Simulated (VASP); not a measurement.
# AlGaN2 (P1) in VASP: relaxation of cell and atoms with PBE

Aim: the relaxation of cell and atoms of AlGaN2 with PBE.

All numbers are computed with VASP 6.6.1; they aren't measurements. Logs are shortened: lines on timing, memory, paths and dates and some standing lists are left out, and cuts for length are marked.

## (1) The crystal as given

The typed cell holds 16 atoms: a = 5.588 Å, b = 6.225 Å, c = 5.108 Å, α = 89.68°, β = 89.56°, γ = 88.64°.

The cell was built by a generator and needn't be a form met in nature.

## (2) Relaxation of cell and atoms, PBE

INCAR

```
SYSTEM = AlGaN2
ALGO = Fast
EDIFF = 1E-5
EDIFFG = -0.03
ENCUT = 520
GGA = PE
IBRION = 2
ISIF = 3
ISMEAR = 0
ISYM = 0
KPAR = 2
LASPH = .True.
LCHARG = .False.
LREAL = Auto
LWAVE = .False.
NELM = 80
NSW = 110
PREC = Normal
SIGMA = 0.05
```

KPOINTS

```
k-points
0
Gamma
  3 3 4
  0 0 0
```

POSCAR

```
AlGaN2
1.0
    5.5873256600      0.0648967500      0.0212941700
    0.0748885600      6.2242349400      0.0174095300
    0.0199309100      0.0141208500      5.1077951000
Al Ga N
4 4 8
Direct
    0.5613720200      0.1332169700      0.0368926800
    0.0876094100      0.4266539400      0.9769187700
    0.9337136500      0.6333799200      0.4919828100
    0.4077167100      0.8705139300      0.4856278700
    0.5777266100      0.6029805000      0.0225658100
    0.3730131200      0.3858651700      0.5089796200
    0.9222840500      0.1310669100      0.5186315400
    0.0763637900      0.8879059000      0.0118569600
    0.9100970200      0.1599429700      0.8805373100
    0.4413317700      0.8869925400      0.8991690600
    0.4345745300      0.3688372100      0.8663297100
    0.9206932200      0.6236707000      0.8625029400
    0.6299485800      0.6305566700      0.4262882500
    0.0946897400      0.3704937600      0.3525549200
    0.0865323200      0.8681689800      0.3657005300
    0.5864568000      0.1189092100      0.3376785800
```

Potentials or basis: VASP PAW PBE potentials, release 64 (Al, Ga_d, N).

Started as:

```console
$ cat potpaw_PBE.64/Al/POTCAR potpaw_PBE.64/Ga_d/POTCAR potpaw_PBE.64/N/POTCAR > POTCAR
$ mpirun -np 2 vasp_std > vasp.out
```

OUTCAR:

```text
SYSTEM = AlGaN2
   EDIFF = 1E-5
   EDIFFG = -0.03
   ENCUT = 520
   GGA = PE
   IBRION = 2
   ISIF = 3
   ISMEAR = 0
   ISYM = 0
   LASPH = .True.
   LREAL = Auto
   NELM = 80
   NSW = 110
   PREC = Normal

 ion  position               nearest neighbor table
   1  0.561  0.133  0.037-  16 1.55  11 1.83  10 1.83   9 2.11   5 2.93   4 2.94   6 3.05   2 3.20

   2  0.088  0.427  0.977-  12 1.63  14 1.95   9 2.02  11 2.04   6 2.87   8 2.88   3 2.91   5 2.99
                             5 3.04   3 3.04   1 3.20
   3  0.934  0.633  0.492-  13 1.73  15 1.82  12 1.89  14 1.98   6 2.87   2 2.91   8 3.02   2 3.04
                             4 3.06   7 3.10   7 3.13   5 3.14   4 3.26
   4  0.408  0.871  0.486-  15 1.90  13 1.94  16 2.00  10 2.13   1 2.94   6 3.03   5 3.03   8 3.06
                             3 3.06   7 3.13   3 3.26
   5  0.578  0.603  0.023-  11 1.87  10 2.01  12 2.08  13 2.09   1 2.93   2 2.99   4 3.03   2 3.04
                             3 3.14
   6  0.373  0.386  0.509-  14 1.76  11 1.86  13 2.16  16 2.20   3 2.87   2 2.87   4 3.03   1 3.05

   7  0.922  0.131  0.519-   9 1.86  14 1.98  15 2.02  16 2.10   3 3.10   3 3.13   4 3.13
   8  0.076  0.888  0.012-  15 1.81   9 2.03  12 2.03  10 2.11   2 2.88   3 3.02   4 3.06
   9  0.910  0.160  0.881-   7 1.86   2 2.02   8 2.03   1 2.11
  10  0.441  0.887  0.899-   1 1.83   5 2.01   8 2.11   4 2.13
  11  0.435  0.369  0.866-   1 1.83   6 1.86   5 1.87   2 2.04
  12  0.921  0.624  0.863-   2 1.63   3 1.89   8 2.03   5 2.08
  13  0.630  0.631  0.426-   3 1.73   4 1.94   5 2.09   6 2.16
  14  0.095  0.370  0.353-   6 1.76   2 1.95   7 1.98   3 1.98
  15  0.087  0.868  0.366-   8 1.81   3 1.82   4 1.90   7 2.02
  16  0.586  0.119  0.338-   1 1.55   4 2.00   7 2.10   6 2.20

IMPORTANT INFORMATION: All symmetrisations will be switched off!
NOSYMM: (Re-)initialisation of all symmetry stuff for point group C_1.

----------------------------------------------------------------------------------------

                                     Primitive cell

  volume of cell :     177.6041

  direct lattice vectors                    reciprocal lattice vectors
     5.587325660  0.064896750  0.021294170     0.179004134 -0.002151799 -0.000692536
     0.074888560  6.224234940  0.017409530    -0.001864701  0.160685974 -0.000436951
     0.019930910  0.014120850  5.107795100    -0.000739905 -0.000538715  0.195783569

  length of vectors
     5.587743110  6.224709791  5.107853504     0.179018407  0.160697387  0.195785708

  position of ions in fractional coordinates (direct lattice)
     0.561372020  0.133216970  0.036892680
     0.087609410  0.426653940  0.976918770
     0.933713650  0.633379920  0.491982810
     0.407716710  0.870513930  0.485627870
     0.577726610  0.602980500  0.022565810
     0.373013120  0.385865170  0.508979620
[... 8 lines left out ...]
     0.086532320  0.868168980  0.365700530
     0.586456800  0.118909210  0.337678580

  ion indices of the primitive-cell ions
   primitive index   ion index
                 1           1
                 2           2
                 3           3
                 4           4
                 5           5
                 6           6
[... 8 lines left out ...]
                15          15
                16          16

----------------------------------------------------------------------------------------

 KPOINTS: k-points

Automatic generation of k-mesh.
 Grid dimensions read from file:
 generate k-points for:    3    3    4

 Generating k-lattice:

  Cartesian coordinates                     Fractional coordinates (reciprocal lattice)
     0.059668045 -0.000717266 -0.000230845     0.333333333  0.000000000  0.000000000
    -0.000621567  0.053561991 -0.000145650    -0.000000000  0.333333333 -0.000000000
    -0.000184976 -0.000134679  0.048945892    -0.000000000  0.000000000  0.250000000

  Length of vectors
     0.059672802  0.053565796  0.048946427

  Shift w.r.t. Gamma in fractional coordinates (k-lattice)
     0.000000000  0.000000000  0.000000000

 Subroutine IBZKPT returns following result:
 ===========================================

 Found     19 irreducible k-points:

 Following reciprocal coordinates:
            Coordinates               Weight
  0.000000  0.000000  0.000000      1.000000
  0.333333 -0.000000  0.000000      2.000000
 -0.000000  0.333333  0.000000      2.000000
  0.333333  0.333333 -0.000000      2.000000
 -0.333333  0.333333 -0.000000      2.000000
  0.000000  0.000000  0.250000      2.000000
[... 11 lines left out ...]
  0.333333  0.333333  0.500000      2.000000
 -0.333333  0.333333  0.500000      2.000000
   k-points           NKPTS =     19   k-points in BZ     NKDIM =     19   number of bands    NBANDS=     62
   number of dos      NEDOS =    301   number of ions     NIONS =     16
   total plane-waves  NPLWV =  32256
   dimension x,y,z NGX =    32 NGY =   36 NGZ =   28
   dimension x,y,z NGXF=    64 NGYF=   72 NGZF=   56
   ions per type =               4   4   8
   NGX,Y,Z   is equivalent  to a cutoff of   9.52,  9.61,  9.11 a.u.
   NGXF,Y,Z  is equivalent  to a cutoff of  19.04, 19.23, 18.23 a.u.
 SYSTEM =  AlGaN2
   PREC   = normal    normal or accurate (medium, high low for compatibility)
   ISTART =      0    job   : 0-new  1-cont  2-samecut
   ICHARG =      2    charge: 1-file 2-atom 10-const
   ISPIN  =      1    spin polarized calculation?
   LNONCOLLINEAR =      F non collinear calculations
   LSORBIT =      F    spin-orbit coupling
   LASPH  =      T    aspherical Exc in radial PAW
   ENCUT  =  520.0 eV  38.22 Ry    6.18 a.u.  10.39 11.57  9.50*2*pi/ulx,y,z
   NELM   =     80;   NELMIN=  2; NELMDL= -5     # of ELM steps
   EDIFF  = 0.1E-04   stopping-criterion for ELM
   LREAL  =      T    real-space projection
   EDIFFG = -.3E-01   stopping-criterion for IOM
   NSW    =    110    number of steps for IOM
   IBRION =      2    ionic relax: 0-MD 1-quasi-New 2-CG
   NFREE  =      1    steps in history (QN), initial steepest desc. (CG)
   ISIF   =      3    stress and relaxation
   ISYM   =      0    0-nonsym 1-usesym 2-fastsym
   POTIM  = 0.5000    time-step for ionic-motion
   TEBEG  =    0.0;   TEEND  =   0.0 temperature during run
   PSTRESS=    0.0 pullay stress
   NELECT =     104.0000    total number of electrons
   NUPDOWN=      -1.0000    fix difference up-down
   EMIN   =  10.00;   EMAX   =-10.00  energy-range for DOS
   EFERMI =   0.00;   METHOD = LEGACY
   ISMEAR =     0;   SIGMA  =   0.05  broadening in eV -4-tet -1-fermi 0-gaus
   EFERMI_NEDOS =   21; number of points for ismear=-14 and -15
   IALGO  =     68    algorithm
   IMIX   =      4    mixing-type and parameters
     AMIX     =   0.40;   BMIX     =  1.00
     AMIX_MAG =   1.60;   BMIX_MAG =  1.00
  volume/ion in A,a.u.               =      11.10        74.91
  Fermi-wavevector in a.u.,A,eV,Ry     =   1.369625  2.588216 25.522788  1.875872
  Thomas-Fermi vector in A             =   2.495483
   LORBIT       =      0    0 simple, 1 ext, 2 COOP (PROOUT), +10 PAW based schemes
   GGA     = PE    functional components
   LHFCALC =     F    Hartree Fock is set to
   AEXX    =    0.0000 exact exchange contribution
   IVDW    =     0    specifies the selected vdW correction
   LEPSILON=     F    determine dielectric tensor
   LRPA    =     F    only Hartree local field effects (RPA)
 conjugate gradient relaxation of ions
 non-spin polarized calculation
 RMM-DIIS sequential band-by-band and
 Gauss-broadening in eV      SIGMA  =   0.05
  energy-cutoff  :      520.00
  volume of cell :      177.60
 maximum number of plane-waves:      4798
   NGX = 21   NGY = 23   NGZ = 19

--------------------------------------- Ionic step        1  -------------------------------------------

 number of electron     103.9999874 magnetization

 Free energy of the ion-electron system (eV)
  ---------------------------------------------------
  ext. energy  EPLUGINS =         0.00000000
  ---------------------------------------------------
  free energy    TOTEN  =      -102.32770026 eV

  energy without entropy =     -102.32770026  energy(sigma->0) =     -102.32770026

------------------------ aborting loop because EDIFF is reached ----------------------------------------

  FORCE on cell =-STRESS in cart. coord.  units (eV):
  Direction    XX          YY          ZZ          XY          YZ          ZX
  --------------------------------------------------------------------------------------
  -------------------------------------------------------------------------------------
  Total        2.2533238      8.4667919     23.1534986     -3.7525986     -3.9034624      6.4064350
  in kB       20.3273689     76.3794357    208.8690932    -33.8524161    -35.2133674     57.7928331
  external PRESSURE =     101.8586326 kB  Pullay stress =       0.0000000 kB
[... 131 lines left out ...]
  FREE ENERGIE OF THE ION-ELECTRON SYSTEM (eV)
  ---------------------------------------------------
  free  energy   TOTEN  =      -106.4336285966 eV

  energy  without entropy=     -106.4336285966  energy(sigma->0) =     -106.43362860

[... ionic steps 4 to 20 ...]

--------------------------------------- Ionic step       21  -------------------------------------------

 number of electron     104.0000206 magnetization

------------------------ aborting loop because EDIFF is reached ----------------------------------------

  FORCE on cell =-STRESS in cart. coord.  units (eV):
  Direction    XX          YY          ZZ          XY          YZ          ZX
  --------------------------------------------------------------------------------------
  -------------------------------------------------------------------------------------
  Total        0.0472738     -0.0332004      0.0598246     -0.0921963      0.0109966     -0.0840545
  in kB        0.4229671     -0.2970501      0.5352616     -0.8248972      0.0983885     -0.7520506
  external PRESSURE =       0.2203929 kB  Pullay stress =       0.0000000 kB
[... 85 lines left out ...]
  energy  without entropy=     -108.1545129586  energy(sigma->0) =     -108.15451296

--------------------------------------- Ionic step       23  -------------------------------------------

 number of electron     104.0000207 magnetization

 Free energy of the ion-electron system (eV)
  ---------------------------------------------------
  ext. energy  EPLUGINS =         0.00000000
  ---------------------------------------------------
  free energy    TOTEN  =      -108.15451581 eV

  energy without entropy =     -108.15451581  energy(sigma->0) =     -108.15451581

 E-fermi :   5.6695     XC(G=0): -11.1956

 val. band max:        5.3846820004   @ k =   0.0000   0.0000   0.0000
 cond. band min:       8.2526312007   @ k =   0.0000   0.0000   0.0000
 fundamental gap:      2.8679492003
 Fermi energy:         5.6694832994

 k-point     1 :       0.0000    0.0000    0.0000
  band No.  band energies     occupation
      1      -9.9380      2.00000
      2      -8.9284      2.00000
      3      -8.9270      2.00000
      4      -8.6612      2.00000
      5      -8.6282      2.00000
      6      -8.6243      2.00000
[... 1267 lines left out ...]
  FREE ENERGIE OF THE ION-ELECTRON SYSTEM (eV)
  ---------------------------------------------------
  free  energy   TOTEN  =      -108.1545158137 eV

  energy  without entropy=     -108.1545158137  energy(sigma->0) =     -108.15451581

 reached required accuracy - stopping structural energy minimisation
```

Run time: 20 min. Hardware: 2 MPI ranks of Intel Xeon Platinum 8175M at 2.50GHz (Skylake/Cascade Lake), shared host; peak memory 0.27 GiB.

What came out:

```
Free energy                            : -108.1545 eV
Relaxed volume                         : 11.20 Å³/atom
Relaxed cell                           : a = 5.495 Å, b = 6.339 Å, c = 5.142 Å, α = 90.00°, β = 90.00°, γ = 89.98°
Space group after relaxing (to 0.05 Å) : Pna2_1 (No. 33)
Energy gained by relaxing              : 364.2 meV/atom
Ionic steps                            : 23
Pressure after relaxing                : -0.1 GPa
Largest force after relaxing           : 0.028 eV/Å
Band gap on the k mesh                 : 2.87 eV, direct
```

Forces in eV/Å, atoms in the order of the input:
```
Al   0.006  0.004  0.021
Al   0.015 -0.015 -0.007
Al   0.010 -0.020 -0.009
Al  -0.002  0.006  0.020
Ga   0.005 -0.013 -0.005
Ga  -0.006  0.024  0.007
Ga  -0.005  0.004 -0.022
Ga   0.011  0.019  0.007
N   -0.013 -0.018 -0.018
N   -0.006 -0.005  0.005
N   -0.015 -0.003 -0.002
N    0.015  0.005  0.006
N    0.006  0.019 -0.002
N   -0.006 -0.008  0.000
N   -0.006 -0.004 -0.005
N   -0.008  0.004  0.003
```

The path:
```tsv
step	energy change (eV)	largest force (eV/Å)	pressure (GPa)	volume (Å³)
1	0.0000	12.0266	10.19	177.60
2	-2.4421	3.2543	-7.59	196.06
3	-4.1059	3.0440	-5.28	185.85
4	-5.2758	1.8148	0.86	178.76
5	-5.2842	1.7537	0.16	179.31
6	-5.6932	0.6941	0.57	178.47
7	-5.7067	0.8583	0.76	178.28
8	-5.7891	0.3092	-0.31	179.34
9	-5.7891	0.3175	-0.37	179.36
10	-5.8086	0.1948	0.15	178.91
11	-5.8108	0.1789	0.36	178.71
12	-5.8197	0.1253	-0.13	179.14
13	-5.8205	0.1215	-0.20	179.27
14	-5.8243	0.0669	0.03	179.04
15	-5.8244	0.0806	0.07	179.01
16	-5.8260	0.0450	0.03	179.05
17	-5.8262	0.0429	0.02	179.06
18	-5.8263	0.0559	0.01	179.08
19	-5.8263	0.0554	0.01	179.07
20	-5.8263	0.0515	0.01	179.08
21	-5.8263	0.0555	0.02	179.07
22	-5.8268	0.0381	-0.05	179.14
23	-5.8268	0.0284	-0.06	179.12
```

Final structure:
```yaml
crystal:
  lattice:
    - [5.49543, 0.00087, 0.00062]
    - [0.00104, 6.33892, 0.00087]
    - [-0.00065, -0.00063, 5.14207]
  atoms:
    - { symbol: Al, position: [0.58496, 0.13117, 0.00083] }
    - { symbol: Al, position: [0.08499, 0.38122, 0.00138] }
    - { symbol: Al, position: [0.92046, 0.63167, 0.50109] }
    - { symbol: Al, position: [0.42062, 0.88080, 0.50056] }
    - { symbol: Ga, position: [0.58778, 0.63101, 0.00111] }
    - { symbol: Ga, position: [0.41766, 0.38122, 0.50125] }
    - { symbol: Ga, position: [0.91770, 0.13119, 0.50170] }
    - { symbol: Ga, position: [0.08770, 0.88122, 0.00101] }
    - { symbol: N, position: [0.91414, 0.13756, 0.88712] }
    - { symbol: N, position: [0.42514, 0.88721, 0.87177] }
    - { symbol: N, position: [0.41407, 0.37508, 0.88678] }
    - { symbol: N, position: [0.92491, 0.62517, 0.87202] }
    - { symbol: N, position: [0.59149, 0.63698, 0.38659] }
    - { symbol: N, position: [0.08039, 0.38749, 0.37232] }
    - { symbol: N, position: [0.09157, 0.87522, 0.38670] }
    - { symbol: N, position: [0.58054, 0.12495, 0.37199] }
```

Levels at points of the mesh, in eV from the valence-band top:
```csv
k point,band 48,band 49,band 50,band 51,band 52,band 53,band 54,band 55,band 56,band 57
"(0.00, 0.00, 0.00)",-0.78,-0.70,-0.05,-0.05,0.00,2.87,5.04,5.25,5.77,5.77
"(0.00, 0.00, 0.50)",-1.15,-0.44,-0.44,-0.43,-0.43,4.80,4.80,5.02,5.03,6.25
```
